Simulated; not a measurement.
The cell below belongs to a search over invented structures; it isn't taken from experiment.

Input and command of a plane-wave DFT calculation:

```yaml
crystal:
  lattice:
    - [2.60160217, -3.75908807, 0.0]
    - [2.60160217, 3.75908807, 0.0]
    - [0.0, 0.0, 5.88994944]
  atoms:
    - { symbol: Al, position: [0.34394238, 0.34394238, 0.5] }
    - { symbol: Al, position: [0.65605762, 0.65605762, 0.5] }
    - { symbol: Al, position: [0.0, 0.5, 0.5] }
    - { symbol: Al, position: [0.5, 0.0, 0.5] }
    - { symbol: C, position: [0.5, 0.5, 0.81370247], spin: 1.0 }
    - { symbol: C, position: [0.5, 0.5, 0.18629753], spin: 1.0 }
    - { symbol: C, position: [0.0, 0.0, 0.0], spin: 1.0 }
basis:
  ecutwfc: 420
kpoints:
  mp_grid: { grid: [4, 4, 4] }
hamiltonian:
  xc: pbe
scf:
  occupations: { method: gaussian, width: 0.1 }
  lower_state_search: "off"
output:
  forces: true
  stress: true
  eigenvalues: true
  populations: true
magnetization:
  spin_polarized: true
relax:
  adjacent_minimum: "off"
  f_tol: 0.04
  max_steps: 70
  cell: { stress_tol: 0.4 }
```

```bash
dft run input.yaml --threads 1 --pin off --max-ram 2560MiB --backend cpu --events-out ev --progress --plain --runs-dir out
```

Processor: AMD EPYC (Zen 3), 1 thread, on a host shared with other jobs.

Q: How long does it run, and how much memory does it take?

A: About 5.4 min, peak memory 0.44 GiB. It solves 21 bands at 21 k points (after reduction by symmetry) with about 2363 plane waves (on the last cell), in 240 SCF iterations over 18 ionic steps.
